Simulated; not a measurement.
Calculated with an electronic-structure code: CrBrO, single run

input.yaml:

```yaml
crystal:
  lattice:
    - [3.737282, 0.013479, 0.027999]
    - [0.011277, 3.120218, -0.017775]
    - [0.060593, -0.045977, 8.072519]
  atoms:
    - { symbol: Cr, position: [0.215152, 0.219855, 0.116585], spin: 2.5 }
    - { symbol: Cr, position: [0.639817, 0.733552, 0.879754], spin: 2.1 }
    - { symbol: O, position: [0.222087, 0.771576, 0.947152] }
    - { symbol: O, position: [0.722965, 0.191644, 0.045606] }
    - { symbol: Br, position: [0.230052, 0.713127, 0.315869] }
    - { symbol: Br, position: [0.730884, 0.279483, 0.691676] }
kpoints:
  mp_grid: { grid: [5, 6, 3], shift: [0.5, 0.0, 0.0] }
magnetization:
  spin_polarized: true
scf:
  occupations: { method: gaussian, width: 0.019 }
  initial_density: { chi_scale: 0.0 }
hamiltonian:
  pseudopotentials: { kind: paw }
  xc: r2scan
  hubbard:
    projectors: all-electron-ortho-atomic
    sites: [{ species: Cr, l: d, u_eff: 6.86 }]
basis:
  ecutwfc: 500
output:
  forces: true
  stress: true
  eigenvalues: true
```

Run with:

```bash
dft run input.yaml --threads 1 --pin off --max-ram 2560MiB --backend cpu --events-out ev --progress --plain --runs-dir out
```

Origin of the cell: a strained cell with displaced atoms, so it need not be a known compound.

Output (shortened):

```
Cr: projections on atomic orbitals take those of the free atom [Ne] 3s2 3p6 3d5 4s1, of charge +0.00 (hamiltonian.pseudopotentials.projection_atoms); the dataset's partial waves leave at most […]
O: projections on atomic orbitals take those of the free atom [He] 2s2 2p4, of charge +0.00 (hamiltonian.pseudopotentials.projection_atoms); the dataset's partial waves leave at most 1.9e-8 o […]
Br: projections on atomic orbitals take those of the free atom [Ar 3d10] 4s2 4p5, of charge +0.00 (hamiltonian.pseudopotentials.projection_atoms); the dataset's partial waves leave at most 2. […]
Pseudopotentials: kind: paw
Pseudopotential: Cr, paw, valence charge 14, recommended cutoff 500 eV (meta_gga), Cr.paw
Pseudopotential: O, paw, valence charge 6, recommended cutoff 500 eV (meta_gga), O.paw
Pseudopotential: Br, paw, valence charge 7, recommended cutoff 500 eV (meta_gga), Br.paw
Functional definition: r2SCAN
  exchange = r2scan_x(k0 = k0, k1 = k1, a1 = a1)
  correlation = r2scan_c
Crystal: 6 atoms, lattice volume = 94.125 Å³
[… 16 lines left out …]
Initial density: superposition of atomic densities (chi_scale 0, normalization cell)
Starting moments: Σ|m| = 4.6 μB on 2 of 6 sites
Functional: x = r2scan, c = r2scan; τ floored in thin density (d = 2e-4 eV/Å³)
SCF iter   1: F=—  HF=-13484.070614 eV  Δρ=1.01e-1  dr2=2.77e1  dr2_τ=4.89e-1  dr2_m=8.42e-1  M=6.000 μB ∫|m|=6.475 μB
SCF iter   2: F=—  HF=-13480.939856 eV  Δρ=4.20e-2  dr2=5.34e0  dr2_τ=6.08e-2  dr2_m=1.36e-1  M=6.000 μB ∫|m|=6.876 μB  defer=182  κ⁻¹=1.0e0(r=1)
SCF iter   3: F=—  HF=-13481.100765 eV  Δρ=2.32e-2  dr2=5.25e-1  dr2_τ=4.82e-2  dr2_m=6.50e-2  M=6.000 μB ∫|m|=7.100 μB  defer=183  κ⁻¹=1.4e-2(r=2)
SCF iter   4: F=—  HF=-13481.742332 eV  Δρ=1.31e-2  dr2=4.73e-1  dr2_τ=4.97e-3  dr2_m=8.75e-3  M=6.000 μB ∫|m|=6.985 μB  defer=182  κ⁻¹=3.7e-3(r=3)
SCF iter   5: F=—  HF=-13482.137217 eV  Δρ=4.41e-3  dr2=2.91e-2  dr2_τ=2.91e-3  dr2_m=1.32e-3  M=6.000 μB ∫|m|=7.008 μB  defer=182
SCF iter   6: F=—  HF=-13482.373088 eV  Δρ=2.85e-3  dr2=1.77e-2  dr2_τ=3.82e-4  dr2_m=8.64e-4  M=6.000 μB ∫|m|=6.956 μB  defer=182  κ⁻¹=1.0e0(r=1)
SCF iter   7: F=—  HF=-13482.591312 eV  Δρ=2.12e-3  dr2=1.50e-2  dr2_τ=1.39e-4  dr2_m=2.07e-4  M=6.000 μB ∫|m|=6.872 μB  defer=182  κ⁻¹=2.0e-1(r=2)
SCF iter   8: F=—  HF=-13482.671726 eV  Δρ=1.33e-3  dr2=3.22e-3  dr2_τ=6.36e-5  dr2_m=3.96e-4  M=6.000 μB ∫|m|=6.759 μB  defer=182  κ⁻¹=4.6e-2(r=3)
SCF iter   9: F=—  HF=-13482.676371 eV  Δρ=8.02e-4  dr2=1.31e-3  dr2_τ=2.92e-5  dr2_m=7.53e-5  M=6.000 μB ∫|m|=6.717 μB  defer=182  κ⁻¹=6.9e-3(r=4)
SCF iter  10: F=—  HF=-13482.682195 eV  Δρ=3.44e-4  dr2=1.97e-4  dr2_τ=5.63e-6  dr2_m=3.26e-5  M=6.000 μB ∫|m|=6.655 μB  defer=182  κ⁻¹=2.2e-3(r=5)
SCF iter  11: F=—  HF=-13482.683791 eV  Δρ=1.84e-4  dr2=8.27e-5  dr2_τ=1.60e-6  dr2_m=2.40e-6  M=6.000 μB ∫|m|=6.619 μB  defer=182  κ⁻¹=5.8e-4(r=6)
SCF iter  12: F=—  HF=-13482.683956 eV  Δρ=1.27e-4  dr2=2.67e-5  dr2_τ=5.22e-7  dr2_m=1.26e-6  M=6.000 μB ∫|m|=6.615 μB  defer=182  κ⁻¹=1.5e-4(r=7)
SCF iter  13: F=—  HF=-13482.684157 eV  Δρ=7.20e-5  dr2=5.20e-6  dr2_τ=1.85e-7  dr2_m=4.16e-7  M=6.000 μB ∫|m|=6.605 μB  defer=182  κ⁻¹=3.5e-5(r=8)
SCF iter  14: F=—  HF=-13482.684184 eV  Δρ=5.15e-5  dr2=3.60e-6  dr2_τ=9.63e-8  dr2_m=7.01e-8  M=6.000 μB ∫|m|=6.602 μB  defer=182  κ⁻¹=1.6e-5(r=8)
SCF iter  15: F=—  HF=-13482.684215 eV  Δρ=3.17e-5  dr2=1.14e-6  dr2_τ=5.77e-8  dr2_m=2.58e-7  M=6.000 μB ∫|m|=6.600 μB  defer=182  κ⁻¹=1.3e-5(r=8)
SCF iter  16: F=—  HF=-13482.684227 eV  Δρ=2.27e-5  dr2=5.10e-7  dr2_τ=2.63e-8  dr2_m=4.21e-8  M=6.000 μB ∫|m|=6.601 μB  defer=182  κ⁻¹=3.9e-5(r=8)
SCF iter  17: F=—  HF=-13482.684231 eV  Δρ=1.64e-5  dr2=3.26e-7  dr2_τ=1.53e-8  dr2_m=1.00e-8  M=6.000 μB ∫|m|=6.602 μB  defer=182  κ⁻¹=4.9e-5(r=8)
SCF iter  18: F=—  HF=-13482.684235 eV  Δρ=8.24e-6  dr2=8.45e-8  dr2_τ=2.43e-9  dr2_m=4.46e-9  M=6.000 μB ∫|m|=6.603 μB  κ⁻¹=4.9e-5(r=8)
SCF iter  19: F=—  HF=-13482.684235 eV  Δρ=5.50e-6  dr2=4.60e-8  dr2_τ=1.13e-9  dr2_m=1.06e-9  M=6.000 μB ∫|m|=6.603 μB  κ⁻¹=3.0e-4(r=8)
SCF iter  20: F=-13482.684235 eV  HF=-13482.684235 eV  Δρ=3.28e-6  dr2=1.02e-8  dr2_τ=4.42e-10  dr2_m=8.39e-10  M=6.000 μB ∫|m|=6.603 μB
SCF 1 converged in 20 iterations: F = -13482.684235 eV  dr2 = 1.02e-8
this state was not tested for a lower state beside it, because the mixer in use, unlike msr1, does not test its closes by its own steps (another_mixer; see scf.mixing.algorithm and scf.lower_state_search)
SCF converged after 20 iterations
Magnetization: 6.0000 μB (30.0000 up, 24.0000 down)
Absolute magnetization: 6.6016 μB (∫|ρ↑−ρ↓|, with the PAW one-centre terms)
Spin contamination: 0.1050 ħ² per cell (⟨S²⟩ above its minimum at these occupations)
Per-site moments (μB) at R_I (Å): [(2.535268, 0.799081), (2.129035, 0.680060), (-0.052968, 0.680060), (-0.069119, 0.799081), (-0.044618, 0.913847), (-0.034336, 0.861056)]
Free energy (F): -13482.684235 eV
Harris-Foulkes:  -13482.684235 eV  (|F-HF|=5.57e-8)
Internal energy: -13482.684235 eV  (E = F + TS)
E sigma→0 (E₀):  -13482.684235 eV
Fermi energy:    9.107019 eV
--- Per-component energies (eV) ---
  E_band       = -655.407176
  E_kinetic    = 1322.543219
  E_local      = -8307.718929  (includes V_loc(G=0)·N_el)
  E_nonlocal   = 404.974920
  E_hartree    = 3665.059951
  E_xc         = -928.761493
  E_vxc        = -845.913352  (∫ρ·V_xc dr)
  E_hubbard    = 7.297399  (on-site DFT+U / exact-exchange correction)
  E_vhub       = -15.364029  (the Hubbard potential's part of the band-sum identity)
  E_paw        = -7271.175915  (= ΣΔE_a)
  E_vpaw       = -593.632320  (= ΣTr[D̂ρ^β])
  E_aug_tail   = 0.002476  (compensation charges beyond the density's cutoff)
  E_vtau       = 49.578736  (kinetic-family band-sum trace: ∫τ·v_τ [+ j·A + Jᵃ·Aᵃ] dr)
  E_ewald      = -2373.980940
  E_core_change = -0.924924  (= ΣΔE_core)
  E_smearing   = -0.000000  (= −TS)
  Σ components = -13482.684235   (vs F -13482.684235, Δ=0.00e0)
--- Forces (eV/Å), atoms counted from 1 ---
  atom   1  Cr    -0.213051    -0.106837    -4.803017
  atom   2  Cr     7.767992     2.329730     4.521056
  atom   3  O     -6.850257    -1.382374     1.534297
  atom   4  O     -1.401674     1.682953     0.967691
  atom   5  Br     0.062785     0.829147     4.667201
  atom   6  Br     0.634312    -3.352547    -6.887199
  max |Σ_I F_I| component: 1.07e-4 eV/Å
--- Stress (GPa, compression-positive) ---
       27.934800      -2.854292     -11.323589
       -2.854486      38.601370      15.270364
      -11.323489      15.270370      34.687975
  P = ⅓ Tr σ = 33.7414 GPa (337.414 kbar)
Occupation matrices written to <dir>
```

Caveats: one start, so the magnetic state may not be the lowest; the given cell is far from equilibrium, with atoms too close or a volume far off.

The run took 5.1 min on 1 thread of Arm Neoverse N1, on a shared host, peak memory 0.79 GiB, from the program's own first density.
